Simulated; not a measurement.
Input, command and steps of a relaxation.

```yaml
crystal:
  lattice:
    - [3.4138930653, 0.0, 0.0]
    - [-1.7069465326, 2.9565181203, 0.0]
    - [0.0, 0.0, 3.3297358042]
  atoms:
    - { symbol: Ti, position: [0.0, 0.0, 0.0] }
    - { symbol: As, position: [0.6666666667, 0.3333333333, 0.5] }
basis:
  ecutwfc: 420
kpoints:
  mp_grid: { grid: [6, 6, 6] }
hamiltonian:
  xc: pbe
scf:
  occupations: { method: gaussian, width: 0.1 }
  lower_state_search: "off"
output:
  forces: true
  stress: true
  eigenvalues: true
relax:
  adjacent_minimum: "off"
  f_tol: 0.04
  max_steps: 70
  cell: { stress_tol: 0.4 }
```

```bash
dft run input.yaml --threads 1 --pin off --max-ram 2560MiB --backend cpu --events-out ev --progress --plain --runs-dir out
```

These are results of DFT PBE, scalar-relativistic, plane waves, PAW, not measurements.

Of 4 frames 4 are shown, positions in Å and forces in eV/Å; the SCF threshold varies from step to step. Steps run on the plane waves of an earlier cell, with a Pulay correction in the pressure. The basis is chosen afresh for the last frame, the zero of the energies, and at times for earlier ones too; energy and pressure step there, also at an unchanged geometry.

```xyz
2
Lattice="3.4139 0.0000 0.0000 -1.7069 2.9565 0.0000 0.0000 0.0000 3.3297" Properties=species:S:1:pos:R:3:forces:R:3 pbc="T T T" step=1 free_energy_over_end_meV_per_atom=12.99 pressure_GPa=5.70
Ti    0.0000    0.0000    0.0000    0.0000    0.0000    0.0000
As    1.7069    0.9855    1.6649    0.0000    0.0000    0.0000
2
Lattice="3.4798 0.0000 0.0000 -1.7399 3.0136 0.0000 0.0000 0.0000 3.3879" Properties=species:S:1:pos:R:3:forces:R:3 pbc="T T T" step=2 free_energy_over_end_meV_per_atom=0.91 pressure_GPa=-1.26
Ti    0.0000    0.0000    0.0000    0.0000    0.0000    0.0000
As    1.7399    1.0045    1.6940    0.0000    0.0000    0.0000
2
Lattice="3.4687 0.0000 0.0000 -1.7343 3.0039 0.0000 0.0000 0.0000 3.3753" Properties=species:S:1:pos:R:3:forces:R:3 pbc="T T T" step=3 free_energy_over_end_meV_per_atom=0.12 pressure_GPa=-0.09
Ti    0.0000    0.0000    0.0000    0.0000    0.0000    0.0000
As    1.7343    1.0013    1.6877    0.0000    0.0000    0.0000
2
Lattice="3.4687 0.0000 0.0000 -1.7343 3.0039 0.0000 0.0000 0.0000 3.3753" Properties=species:S:1:pos:R:3:forces:R:3 pbc="T T T" step=4 free_energy_over_end_meV_per_atom=0.00 pressure_GPa=-0.08
Ti    0.0000    0.0000    0.0000    0.0000    0.0000    0.0000
As    1.7343    1.0013    1.6877    0.0000    0.0000    0.0000
```

The start puts this composition into another compound's structure type, which needn't suit it. At the end the space group is P-6m2 (tolerance 0.05 Å).

The run took 8.2 s on 1 thread of Arm Neoverse V1 (shared host), peak memory 0.31 GiB.

The k mesh is coarse. Spin polarisation was left out, and a magnetic state may lie lower.